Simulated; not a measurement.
A crystal relaxed with r2SCAN has space group P-43m (No. 215) and a = 4.803 Å.

| atom | site | x | y | z |
| --- | --- | --- | --- | --- |
| B | 3d | 0.5000 | 0.0000 | 0.0000 |
| P | 4e | 0.7679 | 0.2321 | 0.2321 |
| Xx | 1b | 0.5000 | 0.5000 | 0.5000 |

The r2SCAN gap is indirect, 1.19 eV (Γ to Γ–X (0.33 of the way from Γ)), below the direct gap of 1.22 eV at Γ. HSE06 gives an indirect gap of 1.68 eV, from Γ to Γ–X (0.33 of the way from Γ); the least direct gap is 1.74 eV at Γ. Meshes: r2SCAN 6×6×6, HSE06 4×4×4. r2SCAN's ε∞ is 9.1 in all directions.

Question: Which element is Xx?
A. Ga
B. Al
C. In
D. Tl

Answer: B. Xx is Al: an ordered 8-atom cell of AlB3P4 on the zincblende lattice (P-43m). B has 4 P at 2.04 Å; P has 3 B at 2.04 Å and 1 Al at 2.23 Å; Al has 4 P at 2.23 Å.

Spin-unpolarised throughout. Whether this structure exists isn't addressed.

Where an edge lies off the special points, it is a point of the mesh or the k point where a search put PBE's edge or least direct gap, reused for the other functionals, whose own edges may lie a little apart.

The meshes of the hybrids are coarse, so their gaps aren't converged to the digits shown.

Cost: 7 timed runs behind this (inputs of 8 atoms) needed 3.9 to 40 s of wall time each (median 13 s), on 4 threads of Arm Neoverse V1. For example: PBE band structure, 3.9 s; r2SCAN single point, 4.6 s; r2SCAN relaxation, 13 s; HSE06 single point, 40 s. This isn't a like-for-like benchmark. The hosts were shared, so the times are rough. The program was a development build.
